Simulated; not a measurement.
This LaLuF2 structure is the end of a relaxation. The cell was found from a structure generator's guess, not taken from experiment.

All numbers below come from DFT PBE, scalar-relativistic, plane waves, PAW. Cutoff 420 eV, Γ-centred mesh, Gaussian smearing, no spin polarisation.

```
La Lu F
1.0
     3.51107    0.00000    0.00000
     0.00000    3.51107    0.00000
     0.00000    0.00000    7.12800
La Lu F
1 1 2
Direct
  0.50000 0.50000 0.00000
  0.50000 0.50000 0.50000
  0.00000 0.00000 0.00000
  0.00000 0.00000 0.50000
```

Energies over the elements count from the elements' standard structures at the same level (F₂ as a molecule), with no fitted energy shifts.

**Question.** What space group does it have?

**Answer.** P4/mmm (No. 123). Conventional cell: a = 3.511 Å, c = 7.128 Å. Around La lie 4 F at 2.48 Å, 4 La at 3.51 Å and 2 Lu at 3.56 Å; Lu has 4 F at 2.48 Å, 4 Lu at 3.51 Å and 2 La at 3.56 Å; F on its first site has 4 La at 2.48 Å; F on its second site has 4 Lu at 2.48 Å.

**Question.** What is its formation energy per atom?

**Answer.** −2.04 eV/atom.

**Question.** Is it a metal?

**Answer.** Yes, bands cross the Fermi level on the 14×14×8 mesh.

The last run used a 14×14×8 mesh (in the run's order of axes) for its 4-atom cell and Gaussian smearing of 0.10 eV. Symmetry constrained the relaxation, so the result can be a saddle point. Another cell of LaLuF2 relaxed alike, in P6_3/mmc, lies 0.45 eV/atom lower, so this cell isn't the stable form at this level.

Wall-clock times, where recorded: PBE single point (4 atoms), 4 s; PBE cell relaxation (4 runs, 4 to 8 atoms), 28 s to 3.8 min each. They ran on one thread of Intel Xeon at 2.7 GHz. Launch command: `dft run input.yaml --threads 1 --pin off --max-ram 2560MiB --backend cpu --events-out ev --progress --plain --runs-dir out`. Each time covers all that its run computed. The hosts were shared, so the times are rough. The program was a development build.
